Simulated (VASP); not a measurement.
# MgI₂: convergence, electric field gradients

MgI₂, P-3m1 (no. 164), 3 atoms in the cell. R2SCAN, electric field gradients; PAW potentials I, Mg (PBE set). VASP 6.6.1.

Wanted: Vzz within 0.2 V/Å²; asymmetry within 0.03.

POSCAR:
```
MgI2
1.0
    4.1400000000      0.0000000000      0.0000000000
   -2.0700000000      3.5853451717      0.0000000000
    0.0000000000      0.0000000000      6.8800000000
I Mg
2 1
Direct
    0.6666666667      0.3333333333      0.7500000000
    0.3333333333      0.6666666667      0.2500000000
    0.0000000000      0.0000000000      0.0000000000
```

The series start from ENCUT (eV): 300; k mesh: 11 × 11 × 6; EDIFF (eV): 1e-7; PREC: Accurate. Each series keeps the choices made before it, and each single choice may use up half of a tolerance.

## ENCUT (eV)

| ENCUT (eV) | Vzz, largest deviation (V/Å²) | Asymmetry, largest deviation | SCF iterations |
|---|---|---|---|
| 200 | 0.01 | 0.002 | 31 |
| 250 | 0.06 | 0.000 | 30 |
| 300 | 0.01 | 0.000 | 33 |
| 350 | 0.01 | 0.000 | 29 |
| 400 | 0.00 | 0.000 | 30 |
| 500 (reference) | 0.00 | 0.000 | 29 |

Chosen: 200, the loosest value from which every tighter one stays within half of the tolerance.

## k mesh

| k mesh | Vzz, largest deviation (V/Å²) | Asymmetry, largest deviation | SCF iterations |
|---|---|---|---|
| 5 × 5 × 3 | 1.53 | 0.002 | 28 |
| 6 × 6 × 3 | 0.23 | 0.000 | 29 |
| 7 × 7 × 4 | 0.11 | 0.000 | 26 |
| 9 × 9 × 5 | 0.01 | 0.000 | 29 |
| 11 × 11 × 6 | 0.01 | 0.000 | 31 |
| 13 × 13 × 7 | 0.00 | 0.000 | 20 |
| 15 × 15 × 8 (reference) | 0.00 | 0.000 | 31 |

Chosen: 9 × 9 × 5.

## EDIFF (eV)

| EDIFF (eV) | Vzz, largest deviation (V/Å²) | Asymmetry, largest deviation | SCF iterations | Time (s) |
|---|---|---|---|---|
| 0.0001 | 0.07 | 0.001 | 14 | 18 |
| 1e-5 | 0.20 | 0.000 | 18 | 22 |
| 1e-6 | 0.20 | 0.000 | 19 | 23 |
| 1e-7 | 0.00 | 0.000 | 29 | 40 |
| 1e-8 (reference) | 0.00 | 0.000 | 37 | 53 |

Chosen: 1e-7.

## PREC

| PREC | Vzz, largest deviation (V/Å²) | Asymmetry, largest deviation | SCF iterations | Time (s) |
|---|---|---|---|---|
| Accurate | 0.00 | 0.000 | 29 | 40 |
| Normal | 1.21 | 0.627 | 28 | 24 |

Chosen: Accurate; no other choice that stays within half of the tolerance saves 30 % of the time.

## All choices together

| Input | Vzz, largest deviation (V/Å²) | Asymmetry, largest deviation | Time (s) |
|---|---|---|---|
| defaults, on a 9 × 9 × 5 mesh (naive) | 4.13 | 0.664 | 7.9 |
| chosen settings | 0.01 | 0.002 | 40 |
| reference settings throughout | 0.00 | 0.000 | 419 |

The tolerance is met.

Values of the reference run: Vzz: -14.8, -14.8, -0.358 V/A^2; Asymmetry: 0, 0, 0.

## The input

INCAR:
```
SYSTEM = MgI2
METAGGA = R2SCAN
LMIXTAU = .TRUE.
PREC = Accurate
ENCUT = 200
EDIFF = 1E-7
LREAL = .FALSE.
LASPH = .TRUE.
ALGO = Normal
NELM = 120
LWAVE = .FALSE.
LCHARG = .FALSE.
ISMEAR = 0
SIGMA = 0.02
LEFG = .TRUE.
QUAD_EFG = -696 199.4
KPAR = 2
```

KPOINTS:
```
Automatic mesh
0
Gamma
  9 9 5
  0 0 0
```

Commands:
```
cat potpaw_PBE.64/I/POTCAR potpaw_PBE.64/Mg/POTCAR > POTCAR
mpirun -np 2 vasp_std > vasp.out
```

The chosen input took VASP 6.6.1 40 s on 2 cores (Intel Xeon Platinum 8488C (Sapphire Rapids)), a shared host.
